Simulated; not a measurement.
SrZrO3 built on the cubic perovskite prototype, relaxed with r2SCAN in a PAW code: it is cubic, Pm-3m (No. 221); a = 4.148 Å in the conventional setting, 14.27 Å³ an atom. Sr has 12 O at 2.93 Å; Zr has 6 O at 2.07 Å; O has 2 Zr at 2.07 Å and 4 Sr at 2.93 Å. It was then strained (isotropic on every length). Unstrained, HSE06 gives 4.861 eV (R → Γ, 4×4×4 mesh), and the band edges keep their places in every row. Stress is positive in compression. Spin-unpolarised throughout; all numbers are computed.

| strain (%) | ln(V/V₀) | ΔE_g, HSE06 (eV) | Δpressure, r2SCAN (GPa) | Δ(mean ε∞, r2SCAN) |
| --- | --- | --- | --- | --- |
| -4.0 | -0.1225 | +0.284 | +26.42 | +0.01 |
| -3.0 | -0.0914 | +0.219 | +18.45 | 0.00 |
| -2.0 | -0.0606 | +0.150 | +11.46 | 0.00 |
| -1.0 | -0.0302 | +0.077 | +5.34 | 0.00 |
| +1.0 | +0.0299 | -0.079 | -4.65 | +0.01 |
| +3.0 | +0.0887 | -0.246 | -12.19 | +0.04 |
| +4.0 | +0.1177 | -0.334 | -15.19 | +0.05 |

(1) Fit ΔE_g = a x + b x² to these rows by least squares, with x = ln(V/V₀).

(2) Fit the change of pressure in the same way.

(3) Predict the withheld row at +2.0 % (x = +0.0594).

(4) Fit the last column too (unstrained value 4.20), and predict it for the withheld row.

## Answers

(1) The normal equations take Σx² = 5.056e-02, Σx³ = -4.968e-04, Σx⁴ = 5.639e-04, ΣxΔE = -1.297e-01 and Σx²ΔE = 7.930e-05, and give a = -2.59 eV, b = -2.1 eV; the largest residual is 0.001 eV. a is the volume deformation potential of this gap.

(2) Δpressure = -170.3 x + (359) x² GPa. So B₀ = 170.3 GPa and B′ ≈ 2 × 359/170.3 = 4.2; two terms over so wide a range bias B₀ by a few per cent and B′ by more; the gap's pressure coefficient at zero is −a/B₀ = +15 meV/GPa, with HSE06's a and r2SCAN's B₀.

(3) ΔE_g ≈ -2.59 × (+0.0594) + (-2.1) × (+0.0594)² = -0.161 eV, and Δpressure ≈ -8.85 GPa. The runs give -0.162 eV and -8.69 GPa, off by -0.001 eV and +0.16 GPa.

(4) Δ = +0.19 x + (2.2) x², which gives +0.02 at x = +0.0594; the run gives +0.02.

The meshes of the hybrids are coarse, so their gaps aren't converged to the digits shown.

For a response run the program warns that the ground state's bands aren't all converged, so ε∞ carries an extra error.

Timing: 27 timed runs behind this (inputs of 5 atoms) took 2.1 to 49 s of wall time each (median 15 s), on 2 threads of AMD EPYC 7R13 (Zen 3) or Arm Neoverse V1, plus one NVIDIA H100 GPU for 17 of the runs. Of these: r2SCAN single point (9 runs), 2.1 to 6 s each on 2 threads; HSE06 single point (9 runs), 13 to 49 s each on 2 threads, plus one NVIDIA H100 GPU for 8 of the runs. Launch command of the longest: `dft run input.yaml --threads 2 --pin off --max-ram 2211MiB --backend cpu --events-out ev --progress --plain --runs-dir out`. This isn't a like-for-like benchmark. The hosts were shared, and the program was a development build.
